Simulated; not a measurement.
Set up this calculation, as the native input.

- Task: single point
- Functional: PBE
- Potentials or basis: all-electron LAPW, scalar-relativistic
- Cutoff: 516 eV (chosen from the basis error)
- Basis error allowed: 0.001 eV/atom
- k mesh: 8 × 8 × 1
- Occupations: fermi-dirac, width 0.05 eV
- Spin: collinear spin, ferromagnetic start
- Starting moments: [3.0, 0.0, 0.0] μB

The system is FeO2, a sheet with vacuum.

```
Fe O
1.0
     3.58437    0.00000    0.00000
     0.00000    3.58437    0.00000
     0.00000    0.00000   23.80000
Fe O
1 2
Direct
  0.00000 0.00000 0.29412
  0.50000 0.00000 0.29412
  0.00000 0.50000 0.29412
```

The cell was built by a generator and needn't be a form met in nature.

One way to write it, as run:

input.yaml

```yaml
crystal:
  lattice:
    - [3.58437, 0.0, 0.0]
    - [0.0, 3.58437, 0.0]
    - [0.0, 0.0, 23.8]
  atoms:
    - { symbol: Fe, position: [0.0, 0.0, 0.29412], spin: 3.0 }
    - { symbol: O, position: [0.5, 0.0, 0.29412] }
    - { symbol: O, position: [0.0, 0.5, 0.29412] }
kpoints:
  mp_grid: { grid: [8, 8, 1] }
scf:
  occupations: { method: fermi_dirac, width: 0.05 }
hamiltonian:
  xc: pbe
  pseudopotentials: { kind: all_electron, lapw: { basis_error: 0.001 } }
magnetization:
  spin_polarized: true
output:
  forces: true
  stress: true
  eigenvalues: true
  populations: true
```

Potentials or basis: all-electron LAPW, scalar-relativistic.

The run is started by

```sh
$ dft run input.yaml --threads 4 --pin off --max-ram 16384MiB --backend cpu --events-out ev --progress --plain --runs-dir out
```

It gave:

```
Band gap on the k mesh : none (metal or under the smearing width)
Net moment             : 4.15 μB per cell
Absolute moment        : 4.17 μB per cell
Site moments           : Fe +2.80; O +0.46 μB
Loewdin charges        : Fe +1.49; O -0.69 e
Work function          : 5.33 eV
```

Caveat: semilocal functionals often make such compounds metallic where correlation or magnetic order opens a gap, which also shifts bond lengths; only a ferromagnetic start was run, and an antiferromagnetic order may lie lower in energy.

It took 59 s on 4 threads of AMD EPYC 7R43 64-Core Processor (Zen 3), with other jobs on the host, peak memory 1.8 GiB.
